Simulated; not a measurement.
Kick test of a cell of Ge₂Pt₃

The structure comes from a generated guess, relaxed at this level; another structure or a mixture of phases may lie lower.

The calculation used DFT PBE, scalar-relativistic, plane waves, PAW. Settings: cutoff 420 eV, Γ-centred mesh 8×8×6 on the computed 5-atom cell, Gaussian smearing of 0.10 eV; no spin polarisation.

The cell below (5 atoms, space group P-4m2 (No. 115)) is relaxed within its symmetry.

```
CELL_PARAMETERS angstrom
3.62666 0.00000 0.00000
0.00000 3.62666 0.00000
0.00000 0.00000 6.46822
ATOMIC_POSITIONS crystal
Ge 0.50000 0.00000 0.25396
Ge 0.00000 0.50000 0.74604
Pt 0.00000 0.00000 0.00000
Pt 0.50000 0.00000 0.63713
Pt 0.00000 0.50000 0.36287
```

For the test a repeat of it with 10 atoms (edges 3.63, 3.63, 12.94 Å) was strained at random (σ = 1.5 % a component), the atoms were moved at random (σ = 0.05 Å), and all was relaxed again on a coarse 6×6×2 mesh (in the run’s order of axes) with 0.20 eV smearing, with no symmetry imposed.

These runs have no spin–orbit coupling, which can matter for Pt.

**Question.** Does it come back?

**Answer.** It returns, within 1 meV/atom of the unmoved cell on that mesh and with the same symmetry when read at 0.1 Å. So it is stable against the distortions that fit this cell and that this random move excites. Modes that don't fit the cell aren't tested.

Wall time of the runs, where recorded: PBE single point (10 atoms), 48 s; PBE cell relaxation (2 runs, 5 to 10 atoms), 3.3 to 9.1 min each. They ran on one thread of Intel Xeon at 2.5 GHz (Skylake/Cascade Lake). Launch command: `dft run input.yaml --threads 1 --pin off --max-ram 2560MiB --backend cpu --events-out ev --progress --plain --runs-dir out`. This isn't a like-for-like benchmark. The hosts were shared, and the program was a development build.
